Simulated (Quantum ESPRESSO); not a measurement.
# TiCl2 (C2/m) in Quantum ESPRESSO: further runs

Aim: see how the results for TiCl2 move with the level of theory and the settings. Levels: LDA+U, PBEsol+U, PBE+U, revPBE+U, RPBE+U, PW91+U. Tasks: single point.

Program: Quantum ESPRESSO 7.5. These are calculated values, not measurements. Logs are shortened: lines on timing, memory, paths and dates and some standing lists are left out, and cuts for length are marked.

**1. The crystal as given**

It takes space group C2/m (No. 12, monoclinic). The conventional cell has a = 6.724 Å, b = 4.122 Å, c = 4.741 Å, α = 90.00°, β = 90.04°, γ = 90.00°. Around Ti (site symmetry 2/m) lie 6 Cl at 2.51 to 2.78 Å. Around Cl (site symmetry m) lie 3 Ti at 2.51 to 2.78 Å.

The cell comes from a database or a generator and needn't be the stable form of this composition.

**2. Single point, LDA+U, collinear spin, ferromagnetic start**

pw.in

```
&CONTROL
  calculation = 'scf'
  prefix = 'pwscf'
  outdir = './tmp'
  pseudo_dir = './pseudo'
  tprnfor = .true.
  tstress = .true.
  disk_io = 'nowf'
/
&SYSTEM
  ibrav = 0
  nat = 3
  ntyp = 2
  ecutwfc = 70
  nbnd = 23
  input_dft = 'pz'
  occupations = 'smearing'
  smearing = 'gaussian'
  degauss = 0.00367493
  nspin = 2
  starting_magnetization(1) = 0.1667
  starting_magnetization(2) = 0
/
&ELECTRONS
  conv_thr = 1.2d-07
  electron_maxstep = 100
  mixing_beta = 0.7
  mixing_ndim = 20
/
ATOMIC_SPECIES
Ti    47.8670 22_Ti_12_2.0_2.8_pbe_n_v1.0.upf
Cl    35.4500 17_Cl_7_1.9_1.9_pbe_n_v1.0.upf
CELL_PARAMETERS angstrom
   3.3620560100   -2.0610072100    0.0000000000
   3.3620560100    2.0610072100    0.0000000000
  -0.0033099900    0.0000000000    4.7412040000
ATOMIC_POSITIONS crystal
Ti     0.0000000000    0.0000000000    0.0000000000
Cl     0.6879000000    0.6879000000    0.2889000000
Cl     0.3121000000    0.3121000000    0.7111000000
K_POINTS automatic
5 5 4 0 0 0
HUBBARD {ortho-atomic}
U Ti-3d 5.0
```

Potentials or basis: SPMS 1.0 PBE.

The run is started by

```bash
> OMP_NUM_THREADS=1 mpirun -n 2 pw.x -nk 2 -in pw.in > pw.out
```

pw.out:

```text
This program is part of the open-source Quantum ESPRESSO suite
     for quantum simulation of materials; please cite
         "P. Giannozzi et al., J. Phys.:Condens. Matter 21 395502 (2009);
         "P. Giannozzi et al., J. Phys.:Condens. Matter 29 465901 (2017);
         "P. Giannozzi et al., J. Chem. Phys. 152 154105 (2020);
     in publications or presentations arising from this work. More details at

     IMPORTANT: XC functional enforced from input :
     Exchange-correlation= PZ
                           (   1   1   0   0   0   0   0)
     Any further DFT definition will be discarded
     Please, verify this is what you really want

     Message from routine setup:
     using ibrav=0 with symmetry is DISCOURAGED, use correct ibrav instead

     K-points division:     npool     =       2
     Subspace diagonalization in iterative solution of the eigenvalue problem:
     a serial algorithm will be used

     G-vector sticks info
     --------------------
     sticks:   dense  smooth     PW     G-vecs:    dense   smooth      PW
     Sum        1097    1097    329                35087    35087    5637

     Using Slab Decomposition

     bravais-lattice index     =            0
     lattice parameter (alat)  =       7.4521  a.u.
     unit-cell volume          =     443.4041 (a.u.)^3
     number of atoms/cell      =            3
     number of atomic types    =            2
     number of electrons       =        26.00
     number of Kohn-Sham states=           23
     kinetic-energy cutoff     =      70.0000  Ry
     charge density cutoff     =     280.0000  Ry
     scf convergence threshold =      1.2E-07
     mixing beta               =       0.7000
     number of iterations used =           20  plain     mixing
     Exchange-correlation= PZ
                           (   1   1   0   0   0   0   0)
     Hubbard projectors: ortho-atomic
     Hubbard parameters of DFT+U (Dudarev formulation) in eV:
     U(Ti-3d) =  5.0000

     Internal variables: lda_plus_u =T, lda_plus_u_kind = 0

     Internal variables: orbital_resolved =F, hub_pot_fix =F, apply_U = F

     celldm(1)=   7.452130  celldm(2)=   0.000000  celldm(3)=   0.000000
     celldm(4)=   0.000000  celldm(5)=   0.000000  celldm(6)=   0.000000

     crystal axes: (cart. coord. in units of alat)
               a(1) = (   0.852557  -0.522634   0.000000 )
               a(2) = (   0.852557   0.522634   0.000000 )
               a(3) = (  -0.000839   0.000000   1.202284 )

     reciprocal axes: (cart. coord. in units 2 pi/alat)
               b(1) = (  0.586471 -0.956692  0.000409 )
               b(2) = (  0.586471  0.956692  0.000409 )
               b(3) = ( -0.000000  0.000000  0.831750 )

     PseudoPot. # 1 for Ti read from file:
     22_Ti_12_2.0_2.8_pbe_n_v1.0.upf
     Pseudo is Norm-conserving + core correction, Zval = 12.0
     Generated using ONCVPSP code by D. R. Hamann
     Using radial grid of 1584 points,  6 beta functions with:
                l(1) =   0
                l(2) =   0
                l(3) =   1
                l(4) =   1
                l(5) =   2
                l(6) =   2

     PseudoPot. # 2 for Cl read from file:
     17_Cl_7_1.9_1.9_pbe_n_v1.0.upf
     Pseudo is Norm-conserving + core correction, Zval =  7.0
     Generated using ONCVPSP code by D. R. Hamann
     Using radial grid of 1030 points,  6 beta functions with:
                l(1) =   0
                l(2) =   0
                l(3) =   1
                l(4) =   1
                l(5) =   2
                l(6) =   2

     atomic species   valence    mass     pseudopotential
     Ti               12.00    47.86700     Ti( 1.00)
     Cl                7.00    35.45000     Cl( 1.00)

     Starting magnetic structure
     atomic species   magnetization
     Ti              0.167
     Cl              0.000

      4 Sym. Ops., with inversion, found

   Cartesian axes

     site n.     atom                  positions (alat units)
         1        Ti     tau(   1) = (   0.0000000   0.0000000   0.0000000  )
         2        Cl     tau(   2) = (   1.1727053  -0.0000000   0.3473399  )
         3        Cl     tau(   3) = (   0.5315692  -0.0000000   0.8549442  )

     number of k points=    33  Gaussian smearing, width (Ry)=  0.0037
                       cart. coord. in units 2pi/alat
        k(    1) = (   0.0000000   0.0000000   0.0000000), wk =   0.0100000
        k(    2) = (   0.0000000   0.0000000   0.2079375), wk =   0.0200000
        k(    3) = (   0.0000000   0.0000000  -0.4158751), wk =   0.0100000
        k(    4) = (   0.1172942   0.1913384   0.0000819), wk =   0.0400000
        k(    5) = (   0.1172942   0.1913384   0.2080194), wk =   0.0400000
        k(    6) = (   0.1172942   0.1913384  -0.4157932), wk =   0.0400000
[... 25 lines left out ...]
        k(   32) = (  -0.0000000  -0.7653534   0.2079375), wk =   0.0400000
        k(   33) = (  -0.0000000  -0.7653534  -0.4158751), wk =   0.0200000

     Dense  grid:    35087 G-vectors     FFT dimensions: (  40,  40,  48)

     Generating pointlists ...
[... 31 lines left out ...]
     eigenvectors (columns):
       1.000  0.000  0.000  0.000  0.000
       0.000  1.000  0.000  0.000  0.000
       0.000  0.000  1.000  0.000  0.000
       0.000  0.000  0.000  1.000  0.000
       0.000  0.000  0.000  0.000  1.000
     occupation matrix ns (before diag.):
       0.000  0.000  0.000  0.000  0.000
       0.000  0.000  0.000  0.000  0.000
       0.000  0.000  0.000  0.000  0.000
       0.000  0.000  0.000  0.000  0.000
       0.000  0.000  0.000  0.000  0.000

     Number of occupied Hubbard levels =    2.0000

     Atomic wfc used for Hubbard projectors are orthogonalized

     Starting wfcs are   18 randomized atomic wfcs +    5 random wfcs

     Self-consistent Calculation

     iteration #  1     ecut=    70.00 Ry     beta= 0.70
     Davidson diagonalization with overlap
     ethr =  1.00E-02,  avg # of iterations =  5.6

     =================== HUBBARD OCCUPATIONS ===================
     ------------------------ ATOM    1 ------------------------
     Tr[ns(  1)] (up, down, total) =   2.26641  0.21896  2.48536
     Atomic magnetic moment for atom   1 =   2.04745
     SPIN  1
     eigenvalues:
       0.149  0.177  0.583  0.676  0.682
     eigenvectors (columns):
       0.000  0.098 -0.956 -0.000  0.277
      -0.000  0.770  0.250 -0.000  0.587
       0.710  0.000  0.000  0.705  0.000
      -0.000  0.631 -0.156  0.000 -0.760
[... 10 lines left out ...]
     eigenvectors (columns):
       0.662 -0.000 -0.749  0.000  0.024
      -0.481 -0.000 -0.399  0.000  0.781
      -0.000  0.741 -0.000 -0.671  0.000
       0.575  0.000  0.528 -0.000  0.624
       0.000  0.671 -0.000  0.741 -0.000
     occupation matrix ns (before diag.):
       0.021  0.005 -0.000 -0.003  0.000
       0.005  0.064 -0.000  0.036  0.000
      -0.000 -0.000  0.041  0.000 -0.019
      -0.003  0.036  0.000  0.048 -0.000
       0.000  0.000 -0.019 -0.000  0.045

     Number of occupied Hubbard levels =    2.4854

     Threshold (ethr) on eigenvalues was too large:
     Diagonalizing with lowered threshold

     Davidson diagonalization with overlap
     ethr =  2.16E-04,  avg # of iterations =  4.1

     total energy              =    -182.31310430 Ry
     estimated scf accuracy    <       0.05707845 Ry
[... 254 lines left out ...]
     iteration # 27     ecut=    70.00 Ry     beta= 0.70
     Davidson diagonalization with overlap
     ethr =  1.17E-09,  avg # of iterations =  1.8

     Magnetic moment per site  (integrated on atomic sphere of radius R)
     atom   1 (R=0.262)  charge=  9.7193  magn=  1.5599
     atom   2 (R=0.262)  charge=  5.5095  magn= -0.0118
     atom   3 (R=0.262)  charge=  5.5095  magn= -0.0118

     End of self-consistent calculation

     =================== HUBBARD OCCUPATIONS ===================
     ------------------------ ATOM    1 ------------------------
     Tr[ns(  1)] (up, down, total) =   2.24211  0.25650  2.49862
     Atomic magnetic moment for atom   1 =   1.98561
     SPIN  1
     eigenvalues:
       0.032  0.092  0.137  0.989  0.992
     eigenvectors (columns):
       0.989  0.000  0.030  0.000 -0.146
       0.081  0.000  0.710 -0.000  0.700
       0.000 -0.658  0.000  0.753  0.000
      -0.125  0.000  0.704  0.000 -0.699
      -0.000  0.753 -0.000  0.658  0.000
     occupation matrix ns (before diag.):
       0.053 -0.096  0.000  0.100  0.000
      -0.096  0.555 -0.000 -0.417  0.000
[... 6 lines left out ...]
     eigenvectors (columns):
       0.593 -0.000 -0.805  0.000  0.027
      -0.507 -0.000 -0.348  0.000  0.788
      -0.000  0.723 -0.000 -0.691  0.000
       0.625  0.000  0.481 -0.000  0.615
       0.000  0.691 -0.000  0.723 -0.000
     occupation matrix ns (before diag.):
       0.024  0.006 -0.000 -0.003  0.000
       0.006  0.078 -0.000  0.045  0.000
      -0.000 -0.000  0.048  0.000 -0.024
      -0.003  0.045  0.000  0.055 -0.000
       0.000  0.000 -0.024 -0.000  0.051

     Number of occupied Hubbard levels =    2.4986

 ------ SPIN UP ------------

          k = 0.0000 0.0000 0.0000 (  4389 PWs)   bands (ev):

   -50.8371 -27.2839 -27.1029 -26.9666  -9.6655  -8.1650   1.2454   2.1547
     2.5792   3.5806   4.1516   4.5203   4.6997   4.7025   8.4331   9.7196
     9.8129  10.3105  10.5669  13.1829  15.1291  16.8260  17.2355
[... 141 lines left out ...]
   -50.8365 -27.2817 -27.1111 -26.9779  -9.0596  -8.5082   1.0293   1.4996
     2.0903   2.9101   3.5073   4.1228   5.0709   5.1863   9.4415   9.9983
    10.0717  11.5322  12.5875  13.1814  14.0893  15.5439  16.7832

          k = 0.0000-0.3827-0.4159 (  4380 PWs)   bands (ev):

   -50.8365 -27.2824 -27.1110 -26.9778  -8.8809  -8.6732   0.8916   0.9930
     2.3545   2.6774   4.1050   4.2995   5.0722   5.2225   9.6010   9.8849
     9.8918  12.0770  12.2200  12.9458  14.8804  15.0112  16.4124

          k = 0.4692 0.0000 0.0003 (  4379 PWs)   bands (ev):
[... 37 lines left out ...]
   -50.8355 -27.2801 -27.1268 -26.9763  -8.8091  -8.5380   0.9009   0.9741
     1.8015   2.4019   3.8409   3.9721   5.1040   5.4083   9.7162  10.1171
    10.2521  12.0664  12.2457  14.2464  14.5499  15.7973  16.0630

 ------ SPIN DOWN ----------

          k = 0.0000 0.0000 0.0000 (  4389 PWs)   bands (ev):

   -49.3878 -25.8947 -25.5516 -25.2043  -9.6364  -8.1586   1.3587   2.4404
     2.7240   3.6260   4.1906   4.7133   8.9380  10.4703  10.7241  10.8869
    11.0811  11.1359  11.3779  13.5404  15.4368  17.2082  17.5633
[... 141 lines left out ...]
   -49.3866 -25.8923 -25.5604 -25.2176  -9.0370  -8.4950   1.3612   1.7380
     2.2636   3.2372   3.6535   4.3157  10.2270  10.9396  11.0158  11.1298
    11.6535  12.0133  12.9450  13.6037  14.7657  15.9088  17.0032

          k = 0.0000-0.3827-0.4159 (  4380 PWs)   bands (ev):

   -49.3867 -25.8930 -25.5603 -25.2176  -8.8605  -8.6514   1.1407   1.3834
     2.5855   2.8351   4.2851   4.4816  10.5376  10.7973  10.8285  11.0576
    11.6504  12.6053  12.6697  13.3529  15.1943  15.6640  16.6061

          k = 0.4692 0.0000 0.0003 (  4379 PWs)   bands (ev):
[... 37 lines left out ...]
   -49.3859 -25.8906 -25.5784 -25.2153  -8.7864  -8.5236   1.2801   1.4765
     1.9842   2.5579   3.9622   4.1346  10.7340  11.1407  11.1704  11.3886
    11.7441  12.3154  12.7594  14.7557  14.8310  15.9234  16.4667

     the Fermi energy is     7.2195 ev

!    total energy              =    -182.43559645 Ry
     estimated scf accuracy    <       0.00000003 Ry
     smearing contrib. (-TS)   =      -0.00000000 Ry
     internal energy E=F+TS    =    -182.43559645 Ry

     The total energy is F=E-TS. E is the sum of the following terms:
     one-electron contribution =     -66.73580849 Ry
     hartree contribution      =      41.67984776 Ry
     xc contribution           =     -34.38294348 Ry
     ewald contribution        =    -123.08644402 Ry
     Hubbard energy            =       0.08975178 Ry

     total magnetization       =     2.00 Bohr mag/cell
     absolute magnetization    =     2.08 Bohr mag/cell

     convergence has been achieved in  27 iterations

     Forces acting on atoms (cartesian axes, Ry/au):

     atom    1 type  1   force =     0.00000000    0.00000000    0.00000000
     atom    2 type  2   force =    -0.02796799   -0.00000000   -0.04573328
     atom    3 type  2   force =     0.02796799    0.00000000    0.04573328

     Total force =     0.075812     Total SCF correction =     0.000022

     Computing stress (Cartesian axis) and pressure

          total   stress  (Ry/bohr**3)                   (kbar)     P=      -21.46
  -0.00018941   0.00000000  -0.00020153          -27.86        0.00      -29.65
  -0.00000000  -0.00032723  -0.00000000           -0.00      -48.14       -0.00
  -0.00020153  -0.00000000   0.00007898          -29.65       -0.00       11.62

=------------------------------------------------------------------------------=
   JOB DONE.
=------------------------------------------------------------------------------=
```

Run time: 1.9 min. Hardware: 2 MPI ranks of Arm Neoverse V1, shared host; peak memory 0.42 GiB.

Results:

| Item | Value |
| --- | --- |
| Free energy | -2482.1627 eV |
| Pressure | -2.1 GPa |
| Largest force | 1.378 eV/Å |
| Band gap on the k mesh | 2.86 eV, indirect (least direct gap 3.72 eV) |
| Net moment | 2.00 μB per cell |
| Absolute moment | 2.08 μB per cell |
| Site moments | Ti +1.56; Cl -0.01 μB |
| Valence electrons inside the program's atomic spheres | Ti 9.72; Cl 5.51 |

Forces in eV/Å, atoms in the order of the input:
```
Ti   0.000  0.000  0.000
Cl  -0.719  0.000 -1.176
Cl   0.719  0.000  1.176
```

Stress tensor (GPa, compression positive):
```
-2.79  0.00 -2.96
 0.00 -4.81  0.00
-2.96  0.00  1.16
```

Eigenvalues of the final occupation matrices:
| site | spin | trace | eigenvalues |
| --- | --- | --- | --- |
| Ti 1 3d | 1 | 2.24 | 0.03 0.09 0.14 0.99 0.99 |
| Ti 1 3d | 2 | 0.26 | 0.02 0.03 0.03 0.07 0.11 |

Caveat: the potentials were made for another functional, which shifts forces and pressure; an odd mesh through Γ misses points on the zone boundary, where band edges often lie.

**3. Single point, PBEsol+U, collinear spin, ferromagnetic start**

Changes to pw.in since step 2:

```diff
@@ -7,3 +7,3 @@
   tstress = .true.
-  disk_io = 'nowf'
+  disk_io = 'low'
 /
@@ -11,2 +11,3 @@
   ibrav = 0
+  celldm(1) = 8
   nat = 3
@@ -15,3 +16,3 @@
   nbnd = 23
-  input_dft = 'pz'
+  input_dft = 'pbesol'
   occupations = 'smearing'
@@ -32,6 +33,6 @@
 Cl    35.4500 17_Cl_7_1.9_1.9_pbe_n_v1.0.upf
-CELL_PARAMETERS angstrom
-   3.3620560100   -2.0610072100    0.0000000000
-   3.3620560100    2.0610072100    0.0000000000
-  -0.0033099900    0.0000000000    4.7412040000
+CELL_PARAMETERS alat
+  0.7941706343190  -0.4868423959724   0.0000000000000
+  0.7941706343190   0.4868423959724   0.0000000000000
+ -0.0007818718219   0.0000000000000   1.1199471326225
 ATOMIC_POSITIONS crystal
```

pp_density.in

```
&INPUTPP
  prefix = 'pwscf'
  outdir = './tmp'
  filplot = 'density.dat'
  plot_num = 0
/
&PLOT
  nfile = 1
  filepp(1) = 'density.dat'
  iflag = 3
  output_format = 6
  fileout = 'density.cube'
/
```

pp_potential.in

```
&INPUTPP
  prefix = 'pwscf'
  outdir = './tmp'
  filplot = 'potential.dat'
  plot_num = 11
/
&PLOT
  nfile = 1
  filepp(1) = 'potential.dat'
  iflag = 3
  output_format = 6
  fileout = 'potential.cube'
/
```

pp_spin.in

```
&INPUTPP
  prefix = 'pwscf'
  outdir = './tmp'
  filplot = 'spin.dat'
  plot_num = 6
/
&PLOT
  nfile = 1
  filepp(1) = 'spin.dat'
  iflag = 3
  output_format = 6
  fileout = 'spin.cube'
/
```

pp_elf.in

```
&INPUTPP
  prefix = 'pwscf'
  outdir = './tmp'
  filplot = 'elf.dat'
  plot_num = 8
/
&PLOT
  nfile = 1
  filepp(1) = 'elf.dat'
  iflag = 3
  output_format = 6
  fileout = 'elf.cube'
/
```

Potentials or basis: SPMS 1.0 PBE.

The run is started by

```bash
> OMP_NUM_THREADS=1 mpirun -n 2 pw.x -nk 2 -in pw.in > pw.out
> OMP_NUM_THREADS=1 mpirun -n 1 pp.x -in pp_density.in > pp_density.out
> OMP_NUM_THREADS=1 mpirun -n 1 pp.x -in pp_potential.in > pp_potential.out
> OMP_NUM_THREADS=1 mpirun -n 1 pp.x -in pp_spin.in > pp_spin.out
> OMP_NUM_THREADS=1 mpirun -n 1 pp.x -in pp_elf.in > pp_elf.out
```

It took 99 s on 2 MPI ranks of Arm Neoverse V1, shared host; peak memory 0.42 GiB.

It converged, with:

- Free energy: -2483.5815 eV
- Pressure: 0.4 GPa
- Largest force: 1.350 eV/Å
- Band gap on the k mesh: 3.13 eV, indirect (least direct gap 3.86 eV)
- Net moment: 2.00 μB per cell
- Absolute moment: 2.10 μB per cell
- Site moments: Ti +1.58; Cl -0.02 μB
- Valence electrons inside the program's atomic spheres: Ti 9.72; Cl 5.54

Forces in eV/Å, atoms in the order of the input:
```
Ti   0.000  0.000  0.000
Cl  -0.750  0.000 -1.123
Cl   0.750  0.000  1.123
```

Stress tensor (GPa, compression positive):
```
-0.01  0.00 -3.21
 0.00 -2.37  0.00
-3.21  0.00  3.44
```

Levels at points of the mesh, in eV from the valence-band top:
Spin up:
| k point | band 10 | band 11 | band 12 | band 13 | band 14 | band 15 | band 16 | band 17 | band 18 | band 19 |
| --- | --- | --- | --- | --- | --- | --- | --- | --- | --- | --- |
| (0.00, 0.00, 0.00) | -1.84 | -1.28 | -1.15 | -0.96 | -0.73 | 3.13 | 4.39 | 4.48 | 4.95 | 5.20 |
| (0.00, 0.00, -0.50) | -2.42 | -2.40 | -2.14 | -1.23 | -1.02 | 3.93 | 4.91 | 5.02 | 5.58 | 6.52 |
Spin down:
```
            k point  band 9  band 10  band 11  band 12  band 13  band 14  band 15  band 16
 (0.00, 0.00, 0.00)   -2.71    -1.82    -1.26    -0.74     3.78     5.21     5.37     5.65
(0.00, 0.00, -0.50)   -2.39    -2.39    -2.13    -2.05     4.84     5.47     5.78     5.90
```

Eigenvalues of the final occupation matrices:
| site | spin | trace | eigenvalues |
| --- | --- | --- | --- |
| Ti 1 3d | 1 | 2.24 | 0.03 0.09 0.13 0.99 0.99 |
| Ti 1 3d | 2 | 0.25 | 0.01 0.02 0.03 0.07 0.11 |

Caveat: the potentials were made for another functional, which shifts forces and pressure; an odd mesh through Γ misses points on the zone boundary, where band edges often lie.

[end of part 1 of 2]
